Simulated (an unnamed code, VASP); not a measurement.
**Be in VASP and in the unnamed code**

Contents of INCAR:

```
ALGO = Normal
EDIFF = 1E-6
EDIFFG = -0.005
ENCUT = 600
GGA = PE
IBRION = 2
ISIF = 3
ISMEAR = -1
LASPH = True
LCHARG = False
LREAL = False
LWAVE = False
NELM = 100
NSW = 60
PREC = Accurate
PSTRESS = 0
SIGMA = 0.05
```

The input KPOINTS:

```
k-points
0
Gamma
  12 12 13
```

File POSCAR:

```
Be
1.0
    2.2327400000      0.0000000000      0.0000000000
    0.0000000000      2.2327400000      0.0000000000
    0.0000000000      0.0000000000      2.0656500000
Be
1
Direct
    0.5000000000      0.5000000000      0.0000000000
```

The input input.yaml:

```yaml
crystal:
  lattice:
    - [2.23274, 0.0, 0.0]
    - [0.0, 2.23274, 0.0]
    - [0.0, 0.0, 2.06565]
  atoms:
    - { symbol: Be, position: [0.5, 0.5, 0.0] }
hamiltonian:
  xc: pbe
  pseudopotentials: { kind: paw }
kpoints:
  mp_grid: { grid: [12, 12, 13] }
scf:
  occupations: { method: fermi_dirac, width: 0.05 }
output:
  forces: true
  stress: true
  eigenvalues: true
relax:
  f_tol: 0.01
  max_steps: 40
  cell: { stress_tol: 0.05 }
```

The cell was built by a generator and needn't be a form met in nature.

Alike in both runs: task relaxation of cell and atoms; functional PBE; k mesh 12 × 12 × 13; occupations fermi-dirac, width 0.05 eV; no spin polarisation.

```csv
,VASP,unnamed code
version,VASP 6.6.1,unnamed code
potentials or method,"VASP PAW PBE potentials, release 64 (Be)",unnamed-code PAW
plane-wave cutoff (eV),600,420
valence electrons in the cell,2,2
```

```tsv
	VASP	unnamed code	unnamed code less VASP
gap on the k mesh at the Fermi level, each at its own relaxed structure (eV)	none	none	-
relaxed volume (Å³/atom)	10.38	10.37	-0.013
relaxed cell length with the largest relative difference (Å)	2.259	2.258	-0.0011
energy change over the relaxation (meV/atom)	-2	-2	-0.1
```

A gap of «none» marks a metal or a gap that the smearing closes.

Caveats: the plane-wave basis is chosen anew once the cell has moved, so the energies of steps on either side of that aren't comparable (unnamed code).

Cost of the runs:

|  | VASP | unnamed code |
| --- | --- | --- |
| wall time | not given | 5.6 s |
| run on | 1 core | 2 threads |
| processor | Intel Xeon 6975P-C (Granite Rapids) | AMD EPYC 7R43 (Zen 3) |
| launch command | `mpirun -np 1 vasp_std > vasp.out` | `dft run input.yaml --threads 2 --pin off --max-ram 5632MiB --backend cpu --events-out ev --progress --plain --runs-dir out` |

Each run was timed once on a host shared with other jobs, which can slow it. The unnamed code's time covers its whole relaxation, of 10 steps. The unnamed code was a development build. These times show the scale of the cost.
